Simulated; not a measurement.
**TiTe (zincblende structure)**

Level of theory: DFT, r²SCAN, scalar-relativistic, collinear spin; plane waves to 500 eV with PAW datasets, Γ-centred 10×10×10 mesh, 0.05 eV Gaussian smearing; PAW files: the program's generated set soft_2.

```
Ti Te
1.0
     0.00000    3.24214    3.24214
     3.24214    0.00000    3.24214
     3.24214    3.24214    0.00000
Ti Te
1 1
Direct
  0.00000 0.00000 0.00000
  0.25000 0.25000 0.25000
```

The start was a prototype's sites filled with these elements. The Crystallography Open Database lists the compound in space group P63/mmc, so this is a trial structure.

The geometry is fixed. Moments are started on Ti in several ways. q is the propagation vector of an order in a doubled cell, in units of this cell's reciprocal vectors; doubled cells take an equivalent mesh or are counted from a ferromagnetic run in the same cell, unless said otherwise. Energies count from the first row, the state in which the cell was relaxed.

The starts:
- ferromagnetic
- no spin polarisation
- antiparallel, q = (0, 0, 1/2)
- antiparallel, q = (0, 1/2, 1/2)
- small parallel moments

(1) Which start ends lowest, and how far above it lies the solution without spin polarisation?

Answer:

(1) Lowest, alike within 0.5 meV/atom: ferromagnetic; small parallel moments (which grew into the full parallel moments). Without spin polarisation the energy is 363 meV/atom higher.

| start | largest typed moment (μB) | ΔE (meV/atom) | gap on the mesh (eV) | P (GPa) | final spin moments (μB) |
| --- | --- | --- | --- | --- | --- |
| ferromagnetic | 1.83 | 0.0 | 0.03 | 0.0 | Ti 1.66; Te -0.06 |
| no spin polarisation | 0.00 | 362.7 | metal | -5.5 | none |
| antiparallel, q = (0, 0, 1/2) | 2.00 | 22.8 | 0.33 | 0.3 | Ti 1.59, -1.59 |
| antiparallel, q = (0, 1/2, 1/2) | 2.00 | 32.8 | 0.16 | 0.4 | Ti 1.57, -1.57 |
| small parallel moments | 0.50 | 0.0 | 0.03 | 0.0 | Ti 1.66; Te -0.06 |

The program noted a lower state or an instability beside: antiparallel, q = (0, 0, 1/2); antiparallel, q = (0, 1/2, 1/2). The lower rows of the table may be what it saw.

The atoms aren't at rest in: antiparallel, q = (0, 0, 1/2) (forces up to 0.09 eV/Å), so relaxing would lower that row.

Without spin polarisation the pressure is 5.5 GPa lower than in the lowest state, so the magnetic solution wants the larger cell.

Gaps under about 0.06 eV aren't resolved at this smearing.

Only orders that fit these small cells were tried, so the real crystal's order may be another.

 Spin–orbit coupling, which matters for such heavy elements, is left out. The run wasn't fully tested for a lower electronic state. Site moments are of spin, integrated over atomic spheres. A gap on the mesh alone may be smaller, or close, between its points. Spin–orbit coupling shifts the heavy anion's p levels by more than this gap and may close it.

Run times: 6 of the runs behind this (inputs of 2 to 4 atoms) needed 7 s to 4.7 min of wall time each (median 49 s), on 2 threads of Arm Neoverse V2. Launch command: `dft run input.yaml --threads 2 --pin off --max-ram 2662MiB --backend cpu --events-out ev --progress --plain --runs-dir out`. The hosts were shared, and the program was a development build.
